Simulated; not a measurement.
# Relaxing magnesium (diamond)

Computed with DFT, RPBE, plane waves (420 eV) with PAW, scalar-relativistic. (PAW data from PBE, frozen cores regenerated.)

k-point mesh 9×9×9, Fermi-Dirac smearing 0.1 eV, no spin polarisation. Cell and atoms relax.

Starting structure:

```yaml
crystal:
  lattice:
    - [0.00000, 3.15382, 3.15382]
    - [3.15382, 0.00000, 3.15382]
    - [3.15382, 3.15382, 0.00000]
  atoms:
    - { symbol: Mg, position: [0.12500, 0.12500, 0.12500] }
    - { symbol: Mg, position: [0.87500, 0.87500, 0.87500] }
```

What cell does the relaxation end in?

Fd-3m with a = 6.970 Å; 42.33 Å³ per atom against 31.37 at the start (34.9 %).

How much energy does the relaxation gain?

141.8 meV per atom.

Path of the relaxation (the plane waves are chosen anew near the end, which can shift the energy a little):

| step | E − E(final) (meV/atom) | V (Å³/atom) | P (GPa) | max force (eV/Å) |
| --- | --- | --- | --- | --- |
| 0 | 141.83 | 31.370 | 5.30 | 0.000 |
| 1 | 34.87 | 36.239 | 2.07 | 0.000 |
| 2 | 4.17 | 40.232 | 0.51 | 0.000 |
| 3 | 1.46 | 42.362 | -0.08 | 0.000 |
| 4 | 1.38 | 42.072 | -0.01 | 0.000 |
| 5 | 0.06 | 42.072 | 0.07 | 0.000 |
| 6 | 0.00 | 42.331 | 0.01 | 0.000 |
| 7 | 0.00 | 42.331 | 0.01 | 0.000 |

The RPBE relaxation behind this (2 atoms in its input) took 6.4 s of wall time on 2 threads (processor not recorded). The program was a development build.
